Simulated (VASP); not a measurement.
# SrTe in VASP 6.6.1, single-point calculation

INCAR

```
SIGMA = 0.02
IBRION = -1
LREAL = .FALSE.
ISMEAR = -1
GGA = PE
NSW = 0
BMIX = 3
LCHARG = .FALSE.
ENCUT = 520
NELM = 93
LWAVE = .FALSE.
EDIFF = 1E-7
LASPH = .TRUE.
ISIF = 2
NBANDS = 15
PREC = Accurate
```

KPOINTS

```
KPOINTS created by Atomic Simulation Environment
0
Gamma
6 6 6
0 0 0
```

POSCAR

```
Sr Te
 1.0000000000000000
     0.0000000000000000    3.3527582036000001    3.3359944124999998
     3.3527582036000001    0.0000000000000000    3.3359944124999998
     3.3527582036000001    3.3527582036000001    0.0000000000000000
 Sr  Te
   1   1
Cartesian
  0.0000000000000000  0.0000000000000000  0.0000000000000000
  3.3527582036000001  3.3527582036000001  3.3359944124999998
```

The recommended PBE PAW datasets give the neutral cell 16 valence electrons.

Command

```
mpirun -np 1 vasp_std
```

OSZICAR

```
N       E                     dE             d eps       ncg     rms          rms(c)
DAV:   1     0.660292194318E+02    0.66029E+02   -0.67983E+03   900   0.924E+02
DAV:   2    -0.436150991495E+01   -0.70391E+02   -0.65186E+02  1159   0.174E+02
DAV:   3    -0.822561696940E+01   -0.38641E+01   -0.38378E+01  1324   0.348E+01
DAV:   4    -0.835733059620E+01   -0.13171E+00   -0.13164E+00  1244   0.632E+00
DAV:   5    -0.835974775371E+01   -0.24172E-02   -0.24171E-02  1278   0.809E-01    0.147E+01
DAV:   6    -0.833636076961E+01    0.23387E-01   -0.48435E-02  1173   0.168E+00    0.826E+00
DAV:   7    -0.828278113102E+01    0.53580E-01   -0.91951E-02  1110   0.224E+00    0.130E+00
DAV:   8    -0.825140959288E+01    0.31372E-01   -0.63792E-02  1138   0.153E+00    0.855E-01
DAV:   9    -0.826331125036E+01   -0.11902E-01   -0.34662E-02  1559   0.991E-01    0.694E-01
DAV:  10    -0.826490166486E+01   -0.15904E-02   -0.32097E-03  1347   0.299E-01    0.194E-01
DAV:  11    -0.826589413068E+01   -0.99247E-03   -0.23129E-03  1068   0.251E-01    0.370E-01
DAV:  12    -0.826613353180E+01   -0.23940E-03   -0.78963E-04  1441   0.139E-01    0.716E-02
DAV:  13    -0.826623040924E+01   -0.96877E-04   -0.42296E-05  1152   0.539E-02    0.266E-02
DAV:  14    -0.826628279144E+01   -0.52382E-04   -0.23090E-04  1657   0.910E-02    0.253E-02
DAV:  15    -0.826632180342E+01   -0.39012E-04   -0.25847E-05  1000   0.362E-02    0.990E-03
DAV:  16    -0.826632667315E+01   -0.48697E-05   -0.11644E-05  1413   0.171E-02    0.496E-03
DAV:  17    -0.826632677751E+01   -0.10436E-06   -0.51976E-07   998   0.630E-03    0.475E-03
DAV:  18    -0.826632581511E+01    0.96239E-06   -0.50681E-07   928   0.459E-03    0.437E-03
DAV:  19    -0.826632622123E+01   -0.40612E-06   -0.27773E-08   569   0.101E-03    0.223E-03
DAV:  20    -0.826632643610E+01   -0.21486E-06   -0.31194E-08   653   0.136E-03    0.163E-03
DAV:  21    -0.826632634946E+01    0.86632E-07   -0.30060E-09   478   0.425E-04
   1 F= -.82663263E+01 E0= -.82663263E+01  d E =-.332297E-13
```

From OUTCAR

```
k-points           NKPTS =     30   k-points in BZ     NKDIM =     30   number of bands    NBANDS=     15

   NELECT =      16.0000    total number of electrons

   dimension x,y,z NGX =    36 NGY =   36 NGZ =   36
   dimension x,y,z NGXF=    72 NGYF=   72 NGZF=   72

  energy-cutoff  :      520.00
  volume of cell :       75.00
      direct lattice vectors                 reciprocal lattice vectors
     0.000000000  3.352758204  3.335994412    -0.149130945  0.149130945  0.149880347
     3.352758204  0.000000000  3.335994412     0.149130945 -0.149130945  0.149880347
     3.352758204  3.352758204  0.000000000     0.149130945  0.149130945 -0.149880347

 k-points in reciprocal lattice and weights: KPOINTS created by Atomic Simulation Env
   0.00000000  0.00000000  0.00000000       0.005
   0.16666667  0.00000000  0.00000000       0.037
   0.33333333  0.00000000  0.00000000       0.037
   0.50000000  0.00000000  0.00000000       0.019
   0.16666667  0.16666667  0.00000000       0.009
   0.33333333  0.16666667  0.00000000       0.037
   0.50000000  0.16666667  0.00000000       0.037
  -0.33333333  0.16666667  0.00000000       0.037
   ...

 E-fermi :   3.2830

 k-point     1 :       0.0000    0.0000    0.0000
  band No.  band energies     occupation
      1     -31.9750      2.00000
      2     -13.9633      2.00000
      3     -13.9633      2.00000
      4     -13.9624      2.00000
      5      -7.1869      2.00000
      6       2.7439      2.00000
      7       2.7439      2.00000
      8       2.7488      2.00000
      9       5.5310      0.00000
     10       6.0182      0.00000
     11       6.0182      0.00000
     12       6.0511      0.00000
     13       6.6499      0.00000
     14       6.6715      0.00000
     15      10.2426      0.00000

 k-point     2 :       0.1667    0.0000    0.0000
  band No.  band energies     occupation
      1     -31.9740      2.00000
      2     -13.9933      2.00000
      3     -13.9648      2.00000
      4     -13.9640      2.00000
      5      -7.0458      2.00000
      6       1.7274      2.00000
      7       2.3902      2.00000
      8       2.3932      2.00000
      9       5.8863      0.00000
     10       6.3688      0.00000
     11       6.3856      0.00000
     12       6.9170      0.00000
     13       7.3424      0.00000
     14       7.3695      0.00000
     15      11.0531      0.00000

 k-point     3 :       0.3333    0.0000    0.0000
  band No.  band energies     occupation
      1     -31.9720      2.00000
      2     -14.0522      2.00000
      3     -13.9678      2.00000
      4     -13.9665      2.00000
      5      -6.7417      2.00000
      6       0.4626      2.00000
      7       1.8718      2.00000
      8       1.8734      2.00000
      9       6.1522      0.00000
     10       7.2327      0.00000
     11       7.2404      0.00000
     12       8.3469      0.00000
     13       8.8416      0.00000
     14       8.8741      0.00000
     15      10.7344      0.00000

 ...

  Total        0.1620231      0.1620231      0.3240360      0.0000000      0.0000000      0.0000000
  in kB        3.4612076      3.4612076      6.9221980      0.0000000      0.0000000      0.0000000
  external PRESSURE =       4.6148711 kB  Pullay stress =       0.0000000 kB

 POSITION                                       TOTAL-FORCE (eV/Angst)
 -----------------------------------------------------------------------------------
      0.00000      0.00000      0.00000        -0.000000      0.000000     -0.000000
      3.35276      3.35276      3.33599         0.000000     -0.000000      0.000000
 -----------------------------------------------------------------------------------
    total drift:                                0.000000      0.000000      0.000000

  FREE ENERGIE OF THE ION-ELECTRON SYSTEM (eV)
  ---------------------------------------------------
  free  energy   TOTEN  =        -8.2663263495 eV

  energy  without entropy=       -8.2663263495  energy(sigma->0) =       -8.26632635
```

It converged. Results: gap between bands v and c on the k mesh 1.73 eV; least direct gap on the k mesh 2.46 eV; pressure 0.5 GPa. Band v is the last that the valence electrons fill when counted band by band, and c is the next.

On sound settings PBE gives a gap of 1.73 eV on its mesh and a pressure of 0.5 GPa for the intended cell.

The run took about 50 s on one core of a shared host (Intel Xeon Platinum 8488C) and held 0.22 GiB at most.
